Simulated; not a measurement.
Level of theory: DFT PBE, scalar-relativistic, plane waves, PAW. All cells share a 420 eV cutoff and Γ-centred k meshes spaced at most about 0.3 Å⁻¹ (about 0.25 or finer for metals, 2π included). Spin is collinear.

Temperature and zero-point effects are left out.

Two relaxed structures of NbVTe4:

A. (opposed moments near 1.0 μB on the magnetic atoms; signs in the order of the file 0 0 + − 0 0 0 0 0 0 0 0)

```
CELL_PARAMETERS angstrom
3.65304 0.00000 0.00000
-1.82652 3.16362 0.00000
0.00000 0.00000 29.18237
ATOMIC_POSITIONS crystal
Nb 0.66667 0.33333 0.75000
Nb 0.66667 0.33333 0.25000
V 0.00000 0.00000 0.00000
V 0.00000 0.00000 0.50000
Te 0.66667 0.33333 0.94058
Te 0.66667 0.33333 0.05942
Te 0.00000 0.00000 0.81360
Te 0.00000 0.00000 0.18640
Te 0.66667 0.33333 0.44058
Te 0.66667 0.33333 0.55942
Te 0.00000 0.00000 0.31360
Te 0.00000 0.00000 0.68640
```

B. (parallel moments up to 1.3 μB)

```
CELL_PARAMETERS angstrom
6.35379 0.00000 0.00000
0.00000 3.65966 0.00000
-0.02964 0.00000 7.36725
ATOMIC_POSITIONS crystal
Nb 0.00000 0.00000 0.00000
V 0.50000 0.50000 0.00000
Te 0.17383 0.50000 0.75395
Te 0.82617 0.50000 0.24605
Te 0.65763 0.00000 0.76126
Te 0.34236 0.00000 0.23875
```

Task: Which would you expect to be lower, and how large is the difference?

Result: They are level within the accuracy (6 meV/atom apart, with A the lower in these runs). A has Nb and V ordered on 2H molybdenite sites, space group P-6m2 (No. 187), 28.1 Å³/atom and no gap on its mesh; B has space group P2/m (No. 10), 28.6 Å³/atom and no gap. Counting Te atoms around Nb and V (those within 1.25 times the shortest such distance or 1.15 times the sum of covalent radii), A and B both have Nb 6, V 6. Their magnetic states differ too, which can make part of the margin. Both come from invented guesses.

The k mesh leaves some 4 meV/atom of noise in the energy of each metallic cell. No dispersion correction is applied, so the spacing and binding between layers, chains or molecules are poorly described (P-6m2, P2/m), and this can change margins and order among such cells. Spin–orbit coupling, which can matter for Te, is left out. The magnetic state reached may not be the lowest. Cells relaxed within their symmetry can be saddle points. Some types were kept out of the candidates beforehand, so the set may lack a known form.
